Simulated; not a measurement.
Level of theory: DFT PBE, scalar-relativistic, plane waves, PAW. All cells share a 420 eV cutoff and Γ-centred k meshes spaced at most about 0.3 Å⁻¹ (about 0.25 or finer for metals, 2π included). No spin polarisation.

These are static total energies at zero pressure.

Question: Order these relaxed structures of In₂Te₂O by energy, lowest first, with the energy over the lowest of them.
A.

```
In Te O
1.0
     2.10962    1.21799    9.77944
    -2.10962    1.21799    9.77944
     0.00000   -2.43597    9.77944
In Te O
2 2 1
Cartesian
  0.0000 0.0000 4.9370
  0.0000 0.0000 17.8836
  0.0000 0.0000 23.0647
  0.0000 0.0000 29.1411
  0.0000 0.0000 6.9742
```

B.

```
In Te O
1.0
     4.48548    0.00000    0.00000
    -2.24274    3.88454    0.00000
     0.00000    0.00000    7.29859
In Te O
2 2 1
Direct
  0.66667 0.33333 0.35595
  0.33333 0.66667 0.64405
  0.66667 0.33333 0.81817
  0.33333 0.66667 0.18182
  0.00000 0.00000 0.00000
```

Answer: A (0 meV/atom), B (568 meV/atom). Forms: A R3m; B P-3m1. Counting O or Te atoms around In (for each partner element, those within 1.25 times its shortest distance or 1.15 times the sum of covalent radii, where it is the nearest in units of that sum or under 1.3; a plus sign parts groups by distance over the sum of covalent radii; a slash parts the counts of unlike sites): A has In 4/3+3; B has In 3+1. Both come from invented guesses. The lowest form computed isn't among them: it has space group P-3m1 (No. 164), 35.8 Å³/atom and lies 97 meV/atom below the best shown.

Weakly bound directions are ill-defined at this level, which has no dispersion term (R3m), and this can change margins and order among such cells. Spin–orbit coupling, which can matter for Te, is left out. Cells relaxed within their symmetry can be saddle points. Some types were kept out of the candidates beforehand, so the set may lack a known form.
